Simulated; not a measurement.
Theory: DFT PBE, scalar-relativistic, plane waves, PAW. All cells share a 420 eV cutoff and Γ-centred k meshes spaced at most about 0.3 Å⁻¹ (about 0.25 or finer for metals, 2π included). No spin polarisation in the final relaxations.

All energies are static (0 K, no zero-point motion).

Compare these two cells of ZnGe₂N₃, each relaxed at this level.

A.

Space group P4mm (No. 99). a = 3.787 Å, b = 3.787 Å, c = 8.064 Å, α = 90.00°, β = 90.00°, γ = 90.00°
| atom | site | symmetry | x | y | z |
| --- | --- | --- | --- | --- | --- |
| Zn | 1b | 4mm | 0.5000 | 0.5000 | 0.9063 |
| Ge | 1a | 4mm | 0.0000 | 0.0000 | 0.3188 |
| Ge | 1a | 4mm | 0.0000 | 0.0000 | 0.7527 |
| N | 2c | 2mm. | 0.5000 | 0.0000 | 0.8421 |
| N | 1a | 4mm | 0.0000 | 0.0000 | 0.5266 |

B.

Space group P-4m2 (No. 115). a = 3.549 Å, b = 3.549 Å, c = 6.109 Å, α = 90.00°, β = 90.00°, γ = 90.00°
```
atom  site  symmetry       x       y       z
  Zn    1d      -4m2  0.0000  0.0000  0.5000
  Ge    2g      2mm.  0.0000  0.5000  0.1462
   N    1b      -4m2  0.5000  0.5000  0.0000
   N    1a      -4m2  0.0000  0.0000  0.0000
   N    1c      -4m2  0.5000  0.5000  0.5000
```

Problem. Which form is favoured at zero pressure, and by what margin per atom?

Solution. A is lower, by 0.34 eV/atom. A has space group P4mm (No. 99), 19.3 Å³/atom and no gap on its mesh; B has space group P-4m2 (No. 115), 12.8 Å³/atom and no gap. Counting N atoms around Ge and Zn (those within 1.25 times the shortest such distance or 1.15 times the sum of covalent radii; a plus sign parts nearer from farther groups; the shortest distance is added where it is long for a bond; a slash parts the counts of unlike sites), A has Zn 4, Ge 1/1+4 and B has Zn 4+2 from 2.5 Å, Ge 4. Even the lower one lies +0.69 eV/atom against the reference forms of the elements (uncorrected), so neither is stable at this level. In A, Zn is surrounded by 4 N at 1.96 Å; Ge on its first site is surrounded by 1 N at 1.68 Å; around N on a site of symmetry 2mm lie 2 Zn at 1.96 Å and 2 Ge at 2.03 Å; 2 more sites not described. In B, around Zn lie 4 N at 2.51 Å, 4 Ge at 2.80 Å and 2 N at 3.05 Å; around Ge lie 4 N at 1.99 Å, 2 N at 2.80 Å and 2 Zn at 2.80 Å; N on its first site is surrounded by 4 Ge at 1.99 Å, 4 N at 2.51 Å and 2 N at 3.05 Å; 2 more sites not described. Both come from invented guesses. A third cell relaxed alike, in P-3m1, lies 298 meV/atom below the lower of the two.

No dispersion correction is applied, so the spacing and binding between layers, chains or molecules are poorly described (P4mm), and this can change margins and order among such cells. In P4mm, P-4m2 an odd number of electrons in the primitive cell allows no gap without spin; a larger cell or a magnetic state could open one. Cells relaxed within their symmetry can be saddle points.

Time and hardware: 3 of the runs behind this (PBE cell relaxation; inputs of 6 atoms) took 14 to 54 s of wall time each, on one thread of Intel Xeon 6975P-C (Granite Rapids). Launch command: `dft run input.yaml --threads 1 --pin off --max-ram 2560MiB --backend cpu --events-out ev --progress --plain --runs-dir out`. The hosts were shared with other jobs. The program was a development build.
